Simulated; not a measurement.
Single run: IrSe

Input:

```yaml
crystal:
  lattice:
    - [0.0, 3.533568, 0.0]
    - [5.842357, -1.766784, 0.0]
    - [1.837187, 0.0, -7.86374]
  atoms:
    - { symbol: Se, position: [0.329, 0.658, 0.313] }
    - { symbol: Se, position: [0.671, 0.342, 0.687] }
    - { symbol: Se, position: [0.393, 0.786, 0.725] }
    - { symbol: Se, position: [0.607, 0.214, 0.275] }
    - { symbol: Ir, position: [0.3547, 0.7094, 0.0192] }
    - { symbol: Ir, position: [0.6453, 0.2906, 0.9808] }
    - { symbol: Ir, position: [0.0335, 0.067, 0.7039] }
    - { symbol: Ir, position: [0.9665, 0.933, 0.2961] }
  symmetry: { tolerance: 0.0003 }
kpoints:
  mp_grid: { grid: [5, 5, 3], shift: [0, 0, 0], kspacing: 0.3 }
magnetization:
  spin_polarized: false
scf:
  occupations: { method: cold, width: 0.0129 }
  max_iter: 50
hamiltonian:
  pseudopotentials: { kind: paw }
  xc: pbe
basis:
  ecutwfc: 420
output:
  forces: true
  stress: true
  eigenvalues: true
```

Run with:

```bash
dft run input.yaml --threads 1 --pin off --max-ram 2560MiB --backend cpu --events-out ev --progress --plain --runs-dir out
```

Origin of the cell: a known structure type with other elements, at an estimated volume, so it need not be a known compound.

Output:

```
Error: invalid value for `kpoints.mp_grid.kspacing`: mutually exclusive with `grid` — set one or the other
```

Problem. What is wrong with this input?

Solution. It holds a mesh and a spacing together: `kpoints.mp_grid.kspacing` typed as 0.3. The program refused the input.

The run behind this (8 atoms in its input) lasted 0.05 s of wall time on one thread (processor not recorded). The program was a development build.
